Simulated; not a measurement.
**CdPdF6: a short molecular-dynamics run**

Aim: set CdPdF6 (a slab, 8 atoms, not relaxed) in motion for 30 steps of 1 fs under a Langevin thermostat at 1200 K, and see how temperature, energy and positions respond.

All numbers below are computed with an electronic-structure code (DFT PBE, plane waves, PAW, scalar-relativistic, no spin polarisation).

## (1) Starting point

The cell holds 8 atoms (CdF6Pd): a = 5.556 Å, b = 5.103 Å, c = 12.422 Å, α = 90.00°, β = 90.00°, γ = 94.76°.

As a file:

```
F Cd Pd
1.0
     5.55641    0.00000    0.00000
    -0.42344   -5.08586    0.00000
     0.00000    0.00000   12.42199
F Cd Pd
6 1 1
Direct
  0.52679 0.76007 0.27750
  0.33848 0.74414 0.07664
  0.43673 0.29612 0.15368
  0.88469 0.60101 0.08774
  0.06941 0.63340 0.28381
  0.91977 0.11224 0.17576
  0.52604 0.44499 0.03760
  0.03207 0.97225 0.02363
```

## (2) Molecular dynamics

input.yaml

```yaml
crystal:
  lattice:
    - [5.556408, 0.0, 0.0]
    - [-0.423437, -5.085859, 0.0]
    - [0.0, 0.0, 12.421991]
  atoms:
    - { symbol: F, position: [0.52679, 0.760075, 0.277504] }
    - { symbol: F, position: [0.338482, 0.744138, 0.076637] }
    - { symbol: F, position: [0.436733, 0.296122, 0.153676] }
    - { symbol: F, position: [0.884689, 0.601005, 0.087743] }
    - { symbol: F, position: [0.069408, 0.633402, 0.283807] }
    - { symbol: F, position: [0.919768, 0.112237, 0.175764] }
    - { symbol: Cd, position: [0.526039, 0.444993, 0.037601] }
    - { symbol: Pd, position: [0.032068, 0.972251, 0.023627] }
kpoints:
  mp_grid: { grid: [3, 3, 2] }
magnetization:
  spin_polarized: false
scf:
  occupations: { method: fermi_dirac, width: 0.1 }
hamiltonian:
  pseudopotentials: { kind: paw }
  xc: pbe
basis:
  ecutwfc: 420
md:
  timestep: 1.0
  n_steps: 30
  ensemble: nvt_langevin
  temperature: 1200.0
  initial_velocities: maxwell_boltzmann
  seed: 128231
```

On the command line:

```console
$ dft run input.yaml --threads 2 --pin off --max-ram 2560MiB --backend cpu --events-out ev --progress --plain --runs-dir out
```

The log of the run, shortened:

```text
Warning: md: disabling space-group detection — thermal motion breaks the input geometry's symmetry, so no spatial operation reduces the k-mesh or symmetrises the density; time reversal is kept, so that k and −k are solved as one point where they differ and the mesh holds both, and exact [...]
Warning: RAYON_NUM_THREADS=2 ignored (pool sized by the plan → 2); use --threads N
[...]
Pseudopotentials: kind: paw
Pseudopotential: F, paw, valence charge 7, recommended cutoff 420 eV (normal), F.paw
Pseudopotential: Cd, paw, valence charge 20, recommended cutoff 420 eV (normal), Cd.paw
Pseudopotential: Pd, paw, valence charge 18, recommended cutoff 420 eV (normal), Pd.paw
Functional definition: PBE
[...]
Crystal: 8 atoms, lattice volume = 351.034 Å³
Basis set: ecut = 420 eV, 6861 PW (Γ), exchange–correlation on 80×72×180 points (8 copies of the dense FFT grid, shifted against one another)
Bands: 48, of which v1, the nominal top of the filled ones, is band 40 counted from 1 (39 counted from 0)
Symmetry: 1 space group operations
k-points: 10 of 18 (time reversal used)
[...]
SCF iter   1: F=—  HF=-20062.432849 eV  |F-HF|=—  |Δ(HF+E_count)|=         —  Δρ=7.25e-2  dr2=4.34e1  ethr=1.77e-3  ⟨swp⟩=7.8  Hψ=2104  notcnv=0  defer=6
[...]
md step     0: t =     0.00 fs  T =  1050.0 K  F+E_penalty+E_count = -20060.64820596 eV  E_kin = 1.085784 eV  (25 SCF iters)
[...]
SCF iter   8: F=—  HF=-20060.771381 eV  |F-HF|=—  |Δ(HF+E_count)|=   8.52e-6  Δρ=4.60e-5  dr2=6.85e-6  ethr=2.72e-8  ⟨swp⟩=1.0  Hψ=480  notcnv=0
```

## (3) More of the same log

The log, continued, shortened:

```text
SCF iter   9: F=—  HF=-20060.771370 eV  |F-HF|=—  |Δ(HF+E_count)|=   1.09e-5  Δρ=2.32e-5  dr2=1.59e-6  ethr=8.57e-9  ⟨swp⟩=1.0  Hψ=480  notcnv=0
[...]
md step     1: t =     1.00 fs  T =  1191.5 K  F+E_penalty+E_count = -20060.77137229 eV  E_kin = 1.232134 eV  (14 SCF iters)
[...]
md step     8: t =     8.00 fs  T =  2715.2 K  F+E_penalty+E_count = -20062.46708961 eV  E_kin = 2.807711 eV  (10 SCF iters)
[...]
md step    15: t =    15.00 fs  T =  3065.9 K  F+E_penalty+E_count = -20063.06823087 eV  E_kin = 3.170350 eV  (10 SCF iters)
[...]
md step    22: t =    22.00 fs  T =  2959.6 K  F+E_penalty+E_count = -20062.68516960 eV  E_kin = 3.060465 eV  (11 SCF iters)
[...]
md step    29: t =    29.00 fs  T =  2906.8 K  F+E_penalty+E_count = -20062.91908673 eV  E_kin = 3.005902 eV  (9 SCF iters)
[...]
md step    30: t =    30.00 fs  T =  3005.3 K  F+E_penalty+E_count = -20063.06483934 eV  E_kin = 3.107695 eV  (14 SCF iters)
SCF converged after 14 iterations
Free energy (F): -20063.064839 eV
[...]
E sigma→0 (E₀):  -20062.865087 eV
Entropy (-TS):   -0.399504 eV (-49.938 meV/atom)
Fermi energy:    -3.519529 eV
[...]
--- Forces (eV/Å), atoms counted from 1 ---
  atom   1  F     -1.79090183     0.25232773    -0.76327043
  atom   2  F      2.22697244     1.30321984    -1.37952466
  atom   3  F      0.51592393    -0.99671826    -1.87938807
  atom   4  F     -0.92192915     0.56234204    -0.73061242
  atom   5  F      1.83000903    -0.15826353     0.75024231
  atom   6  F     -2.53974856    -1.74691762     3.14142760
  atom   7  Cd    -0.76963683     0.22694734     2.51855354
  atom   8  Pd     1.44929168     0.55703973    -1.65737211
[...]
--- MD trajectory: 30 steps, t = 0.0 → 30.0 fs ---
  final state: T = 3005.3 K   F+E_penalty+E_count = -20063.06483934 eV   E_kin = 3.107695 eV
```

Run time: 6.9 min. Hardware: 2 threads of Arm Neoverse N1, shared host; peak memory 0.76 GiB.

## (4) What the atoms did

The trajectory, every 2 steps (energies from step 0); msd is the mean square displacement from the start, the centre of mass held:

```
time (fs)  T (K)  potential energy change (meV/atom)  msd F (Å²)  msd Pd (Å²)  msd Cd (Å²)
      0.0   1050                                 0.0       0.000        0.000        0.000
      2.0   1402                               -41.0       0.001        0.000        0.000
      4.0   1869                              -106.6       0.004        0.000        0.000
      6.0   2538                              -172.3       0.010        0.000        0.000
      8.0   2715                              -227.4       0.019        0.001        0.000
     10.0   2907                              -266.3       0.033        0.001        0.000
     12.0   3056                              -290.4       0.050        0.002        0.001
     14.0   3028                              -301.5       0.070        0.003        0.001
     16.0   3208                              -300.4       0.095        0.004        0.002
     18.0   3174                              -289.8       0.123        0.006        0.002
     20.0   3103                              -274.0       0.155        0.008        0.003
     22.0   2960                              -254.6       0.191        0.010        0.004
     24.0   2594                              -242.6       0.227        0.012        0.005
     26.0   2726                              -246.1       0.262        0.014        0.006
     28.0   2776                              -267.4       0.298        0.015        0.007
     30.0   3005                              -302.1       0.333        0.017        0.008
```

time (fs), T (K) and a bar:
```
      0.0       1050 
      1.0       1192 ##
      3.0       1666 #########
      4.0       1869 ###########
      5.0       2165 ###############
      7.0       2705 #######################
      8.0       2715 #######################
      9.0       2875 #########################
     10.0       2907 ##########################
     12.0       3056 ############################
     13.0       3012 ###########################
     14.0       3028 ############################
     16.0       3208 ##############################
     17.0       3169 #############################
     18.0       3174 ##############################
     20.0       3103 #############################
     21.0       3193 ##############################
     22.0       2960 ###########################
     23.0       2749 ########################
     25.0       2680 #######################
     26.0       2726 #######################
     27.0       2685 #######################
     29.0       2907 ##########################
     30.0       3005 ###########################
```

## (5) Snapshots as a file

Extended XYZ, with forces in eV/Å:

```xyz
8
Lattice="5.556 0.000 0.000 -0.423 -5.086 0.000 0.000 0.000 12.422" Properties=species:S:1:pos:R:3:forces:R:3 pbc="T T T" time_fs=4.0 T=1869 dE=-0.8528
F     2.609   -3.850    3.527   -0.510    0.147   -0.004
F     1.562   -3.794    0.884   -1.257   -2.240   -1.065
F     2.284   -1.462    1.959   -2.060    4.115    5.766
F     4.683   -3.056    1.112   -0.114   -0.489   -1.463
F     0.158   -3.229    3.488    0.537   -0.171    0.098
F     5.073   -0.574    2.138    0.411    0.428   -1.972
Cd    2.739   -2.264    0.467    3.130   -2.191   -4.828
Pd   -0.239   -4.950    0.299   -0.136    0.399    3.469
8
Lattice="5.556 0.000 0.000 -0.423 -5.086 0.000 0.000 0.000 12.422" Properties=species:S:1:pos:R:3:forces:R:3 pbc="T T T" time_fs=8.0 T=2715 dE=-1.8189
F     2.591   -3.838    3.609   -0.665    0.194   -0.069
F     1.543   -3.821    0.811   -0.706   -1.652   -1.126
F     2.248   -1.386    2.051   -0.836    1.818    1.729
F     4.702   -3.067    1.121   -0.367   -0.314   -1.418
F     0.209   -3.247    3.448    0.682   -0.200    0.144
F     5.090   -0.565    2.075    0.223    0.314   -1.731
Cd    2.749   -2.266    0.461    1.771   -0.461   -0.705
Pd   -0.245   -4.959    0.309   -0.104    0.302    3.175
8
Lattice="5.556 0.000 0.000 -0.423 -5.086 0.000 0.000 0.000 12.422" Properties=species:S:1:pos:R:3:forces:R:3 pbc="T T T" time_fs=11.0 T=3032 dE=-2.2397
F     2.576   -3.831    3.665   -0.778    0.221   -0.123
F     1.519   -3.853    0.763   -0.058   -0.997   -1.177
F     2.224   -1.313    2.122   -0.228    0.658   -0.133
F     4.721   -3.080    1.121   -0.626   -0.104   -1.352
F     0.249   -3.265    3.417    0.797   -0.216    0.185
F     5.106   -0.561    2.022   -0.047    0.109   -1.236
Cd    2.758   -2.268    0.455    0.960    0.111    1.233
Pd   -0.249   -4.966    0.324   -0.021    0.218    2.603
8
Lattice="5.556 0.000 0.000 -0.423 -5.086 0.000 0.000 0.000 12.422" Properties=species:S:1:pos:R:3:forces:R:3 pbc="T T T" time_fs=15.0 T=3066 dE=-2.4200
F     2.555   -3.817    3.736   -0.936    0.237   -0.205
F     1.488   -3.907    0.700    0.852   -0.151   -1.223
F     2.184   -1.209    2.208    0.213   -0.225   -1.365
F     4.747   -3.105    1.108   -0.956    0.275   -1.196
F     0.302   -3.305    3.382    0.964   -0.224    0.246
F     5.123   -0.547    1.959   -0.642   -0.418    0.008
Cd    2.771   -2.272    0.453    0.254    0.330    2.489
Pd   -0.255   -4.976    0.351    0.251    0.177    1.247
8
Lattice="5.556 0.000 0.000 -0.423 -5.086 0.000 0.000 0.000 12.422" Properties=species:S:1:pos:R:3:forces:R:3 pbc="T T T" time_fs=19.0 T=3245 dE=-2.2594
F     2.518   -3.792    3.803   -1.104    0.238   -0.305
F     1.463   -3.967    0.627    1.624    0.539   -1.264
F     2.136   -1.099    2.288    0.433   -0.688   -1.841
F     4.766   -3.126    1.088   -1.185    0.639   -1.009
F     0.345   -3.350    3.345    1.141   -0.219    0.321
F     5.126   -0.537    1.903   -1.530   -1.235    1.957
Cd    2.785   -2.275    0.451   -0.190    0.325    2.904
Pd   -0.265   -4.990    0.377    0.811    0.401   -0.763
8
Lattice="5.556 0.000 0.000 -0.423 -5.086 0.000 0.000 0.000 12.422" Properties=species:S:1:pos:R:3:forces:R:3 pbc="T T T" time_fs=22.0 T=2960 dE=-2.0370
F     2.479   -3.771    3.855   -1.255    0.238   -0.398
F     1.448   -4.011    0.564    2.068    0.923   -1.301
F     2.102   -1.018    2.339    0.508   -0.856   -1.927
F     4.779   -3.133    1.067   -1.284    0.824   -0.868
F     0.377   -3.385    3.317    1.297   -0.210    0.397
F     5.127   -0.540    1.869   -2.352   -1.985    3.737
Cd    2.796   -2.277    0.453   -0.393    0.269    2.898
Pd   -0.271   -5.001    0.396    1.411    0.796   -2.536
8
Lattice="5.556 0.000 0.000 -0.423 -5.086 0.000 0.000 0.000 12.422" Properties=species:S:1:pos:R:3:forces:R:3 pbc="T T T" time_fs=26.0 T=2726 dE=-1.9689
F     2.417   -3.744    3.931   -1.489    0.245   -0.550
F     1.439   -4.064    0.478    2.374    1.245   -1.350
F     2.053   -0.926    2.388    0.543   -0.955   -1.912
F     4.775   -3.134    1.035   -1.232    0.847   -0.754
F     0.419   -3.428    3.288    1.532   -0.193    0.534
F     5.112   -0.555    1.856   -2.970   -2.424    4.730
Cd    2.807   -2.277    0.458   -0.580    0.214    2.726
Pd   -0.272   -5.019    0.415    1.822    1.020   -3.422
8
Lattice="5.556 0.000 0.000 -0.423 -5.086 0.000 0.000 0.000 12.422" Properties=species:S:1:pos:R:3:forces:R:3 pbc="T T T" time_fs=30.0 T=3005 dE=-2.4166
F     2.345   -3.715    4.001   -1.791    0.252   -0.763
F     1.458   -4.117    0.388    2.227    1.303   -1.380
F     2.009   -0.855    2.415    0.516   -0.997   -1.879
F     4.751   -3.121    0.999   -0.922    0.562   -0.731
F     0.469   -3.473    3.258    1.830   -0.158    0.750
F     5.064   -0.584    1.891   -2.540   -1.747    3.141
Cd    2.821   -2.276    0.462   -0.770    0.227    2.519
Pd   -0.267   -5.037    0.431    1.449    0.557   -1.657
```

## (6) Results

| quantity | value |
| --- | --- |
| length | 30 steps of 1 fs |
| temperature, first and last step | 1050 and 3005 K |
| temperature, second half | mean 2953 K, from 2594 to 3245 K |
| potential energy, second half | -272 meV/atom from the start |
| mean square displacement, second half | F 0.202, Pd 0.010, Cd 0.004 Å² |

**Reading.** Against a set 1200 K the second half averages 2953 K with a spread of 216 K (in equilibrium 8 atoms would scatter by about 346 K, over a far longer run); the potential energy of that half lies 272 meV/atom under the start, so the atoms have moved to lower-lying arrangements, and the energy set free heats the cell. The farthest move is 0.88 Å against a mean nearest distance of 2.1 Å: a large displacement, and the run is too short to tell whether atoms leave their places. Averages from a run of 30 fs with 8 atoms are rough.
